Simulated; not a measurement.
Ca2Si in the antifluorite structure: a single-point calculation in a plane-wave code (HSE06). The cell was relaxed with r2SCAN and then strained (epitaxial +5.0 % in the plane normal to [111], free normal strain -3.16 %), with the atoms relaxed again with r2SCAN; k points keep the names of the unstrained zone.

```yaml
crystal:
  lattice:
    - [-0.1947628843, 3.5639366403, 3.5639366403]
    - [3.5639366403, -0.1947628843, 3.5639366403]
    - [3.5639366403, 3.5639366403, -0.1947628843]
  atoms:
    - { symbol: Si, position: [0.0, 0.0, 0.0] }
    - { symbol: Ca, position: [0.2524135117, 0.2524135117, 0.2524135117] }
    - { symbol: Ca, position: [0.7475864883, 0.7475864883, 0.7475864883] }
kpoints:
  mp_grid: { grid: [4, 4, 4] }
  band_path:
    path:
      - [0.0, 0.0, 0.0]
      - [0.5, 0.0, 0.5]
      - [0.625, 0.25, 0.625]
      - [0.375, 0.375, 0.75]
      - [0.5, 0.5, 0.5]
      - [0.5, 0.25, 0.75]
      - [0.0, 0.5, 0.5]
    npoints: 1
hamiltonian:
  xc: hse06
scf:
  occupations: { method: fixed }
  n_extra_bands: 4
output:
  forces: true
  stress: true
  eigenvalues: true
```

In the abridged output below, numbers in square brackets stand for lines, or ends of lines, that were taken out.
```
Functional definition: HSE06
Crystal: 3 atoms, lattice volume = 97.950 Å³
[1]
Bands: 16, of which v1, the nominal top of the filled ones, is band 12 counted from 1 (11 counted from 0)
Symmetry: 12 space group operations
Space group: R-3m (ITA 166)
k-points: 13 of 64
Exchange kernel: α = 0.2500, screened, ω = 0.2079 Å⁻¹, Wigner–Seitz truncation, v(0) = 1044.8709 eV·Å³, q-mesh 4×4×4
hybrid outer 1: dexx = +1.650e-2 eV, tail = 2.93e-5 eV
hybrid outer 2: dexx = +2.024e-6 eV, tail = 7.61e-9 eV, Δε = 2.27e-3 eV, ΔF = 9.89e-4 eV/Å
Free energy (F): -4272.897548 eV
[2]
--- Forces (eV/Å), atoms counted from 1 ---
[3]
--- Stress (GPa, compression-positive) ---
       -1.980056       1.079854       1.079854
        1.079854      -1.980056       1.079854
        1.079854       1.079854      -1.980056
  P = ⅓ Tr σ = -1.9801 GPa (-19.801 kbar)
--- Band table (eV; the first three rows and the last of 13) ---
[4]
```

The rows of the band table are 0: (0, 0, 0) = Γ, 1: (0, 0, 1/4), 2: (0, 0, -1/2), 12: (-1/2, -1/2, -1/2) = L.

Q: What stood in the gaps? They hold the forces, the Fermi energy and the band table, cutoff and plane waves at Γ.

A:
```
[1]
Basis set: ecut = 420 eV, 1897 PW (Γ)
[2]
Fermi energy:    4.456754 eV
[3]
  atom   1  Si      0.00000      0.00000      0.00000
  atom   2  Ca    -0.00629    -0.00629    -0.00629
  atom   3  Ca      0.00629      0.00629      0.00629
[4]
  k-point 0: bands = […, -19.2304, -19.2304, -2.9008, 4.0387, 4.0387, 4.2849, 6.3223, 7.1843, 7.1843, 9.5712]
  k-point 1: bands = […, -19.2483, -19.2466, -2.5846, 2.9523, 4.1883, 4.3558, 7.2244, 7.4205, 7.6308, 9.0002]
  k-point 2: bands = […, -19.2816, -19.2808, -2.2051, 2.1850, 4.3417, 4.4568, 7.3573, 7.4105, 7.8873, 8.2476]
  k-point 12: bands = […, -19.2892, -19.2892, -2.0840, 2.4315, 4.2247, 4.2247, 7.3180, 7.3489, 7.3489, 7.8704]
```
Only the leading digits can be foreseen; the rest is this run's record.

HSE06 gives an indirect gap of 0.93 eV, from k = (0, 0, -1/2) to X; the least direct gap is 0.97 eV at X. With the atoms held, the mean pressure is -2.0 GPa (compression positive). (The program warns that its thresholds are loose for a hybrid's stress.)

Run as `dft run input.yaml --threads 2 --pin off --max-ram 2211MiB --backend cpu --events-out ev --progress --plain --runs-dir out`.

Note: simulated data, non-magnetic, for a generated structure that need not be the stable one.

The meshes of the hybrids are coarse, so their gaps aren't converged to the digits shown.

The HSE06 single point behind this (3 atoms in its input) took 3.6 min (wall time) on 2 threads (processor not recorded). The program was a development build.
